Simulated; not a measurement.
Bi-209 nuclear quadrupole resonance in Bi12PbO20

Cell: a diffraction structure from the COD, ions relaxed with PBE at fixed cell.

```cif
data_Bi12PbO20
_symmetry_space_group_name_H-M 'I23'
_symmetry_Int_Tables_number 197
_cell_length_a 10.2920
_cell_length_b 10.2920
_cell_length_c 10.2920
_cell_angle_alpha 90.000
_cell_angle_beta 90.000
_cell_angle_gamma 90.000
loop_
_atom_site_label
_atom_site_type_symbol
_atom_site_symmetry_multiplicity
_atom_site_Wyckoff_symbol
_atom_site_fract_x
_atom_site_fract_y
_atom_site_fract_z
Bi Bi 24 f 0.1759 0.3212 0.0144
Pb Pb 2 a 0.0000 0.0000 0.0000
O14 O 8 c 0.1866 0.1866 0.1866
O18 O 24 f 0.1332 0.2469 0.4906
O30 O 8 c 0.3827 0.3827 0.3827
```

One atom of each set is listed; the run and its k-mesh use a cell of 33 atoms with edges of 8.91, 8.91, 8.91 Å.

Method: Kohn–Sham DFT, r2SCAN, plane waves and PAW, scalar-relativistic, 500 eV cutoff, Γ-centred 3×3×3 k-points, Fermi–Dirac smearing 0.02 eV.

Bi-209: I = 9/2, Q = -516.0 mb (year-2017 value). Static lattice, zero field.

Problem. The simulated lines lie at 38.0, 54.7, 84.9, 113.7 MHz. What are |C_Q|, η and |V_zz| at Bi?

Solution. For I = 9/2 and η = 0 the lines are |C_Q|/24 times 1, 2, 3 and 4; η shifts the lowest up most. Here |C_Q| = 685 MHz, η = 0.21 and |V_zz| = 54.9 × 10²¹ V/m². The calculation gives V_zz negative; the lines don't show the sign. The site has 5 O at 2.10–2.57 Å.

At Bi V_zz points towards the open side of its shell (within 10°).

The largest force is 0.5 eV/Å, so the atoms aren't at the calculated equilibrium and relaxing them would move these values. Spin–orbit coupling is left out, which by the program's warning shifts gradients at and beside heavy atoms such as Bi by some per cent, and by up to a factor of two. Newer work puts Q(²⁰⁹Bi) near −420 mb, which would lower these couplings by about a fifth. The database positions were far from equilibrium, so the relaxed structure may not be the compound's real one.

Hardware: 1 thread of Arm Neoverse V1 (aarch64; 8 cores open to the job, memory cap 3.0 GiB, no GPU), a shared host with a load of 0.2 a core. Wall time 3 min, CPU time 3 min, peak memory 2.3 GiB.
